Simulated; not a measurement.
# LuSi2Ru2, a strained cell with displaced atoms

```
Lu Ru Si
1.0
    -1.98966    1.97289    4.62348
     4.25753    0.10680    0.07524
     2.20325    6.54672   -4.80540
Lu Ru Si
2 4 4
Cartesian
  0.2294 8.4952 -0.1642
  4.3622 4.3722 -0.0646
  2.1927 4.3686 -2.4270
  0.1502 2.0285 2.2779
  4.3586 6.5364 -2.3400
  2.2911 4.2835 2.2428
  2.2854 6.4431 -2.2289
  0.1854 4.1870 2.5025
  4.2976 4.4414 -2.6076
  2.2068 2.1118 2.1240
```

Method: PBE, collinear spin; PAW, plane waves to 420 eV, 4×5×3 (shifted by 0, 0.5, 0.5 steps) mesh, fermi-dirac occupations (width 0.1 eV), atoms fixed.

The state carries no moments; the state need not be the lowest.

Q: Which atom feels the largest force, and which way?

A: The largest is on Si9 (and as large on other atoms): 5.14 eV/Å, components (0.85, -0.50, -5.04). It makes 102° with the line to a nearest neighbour, Ru5 at 2.11 Å.

Q: What happens at the Fermi level?

A: It is a metal, with about 7.3 states/eV a cell as the mean within 0.25 eV of the Fermi level, mostly Ru d (38 %), Lu d (30 %) and Si p (17 %).

Q: What does the stress say?

A: The pressure is 40.0 GPa (compression positive), so with the atoms held at these fractions the cell would first expand; the forces are large, so a full relaxation may end otherwise. The principal stresses 19.4, 39.1, 61.7 GPa differ, so its shape would change too.

Q: Is it stable against the elements?

A: 0.52 eV an atom against the elements' usual phases (free molecules for gases, crystals otherwise, with no correction for O₂ or N₂), so at this geometry it isn't bound against them. Relaxing would lower it.

Origin: a strained cell with displaced atoms, so it need not be a known compound. Caveats: the input typed no starting moments; the k mesh is coarse if the cell is a metal; atoms or cell far from equilibrium.

Run time: the run behind this (10 atoms in its input) took 20 s on 2 threads (processor not recorded). Command: `dft run input.yaml --threads 2 --pin off --max-ram 5120MiB --backend cpu --events-out ev --progress --plain --runs-dir out`. The program was a development build.
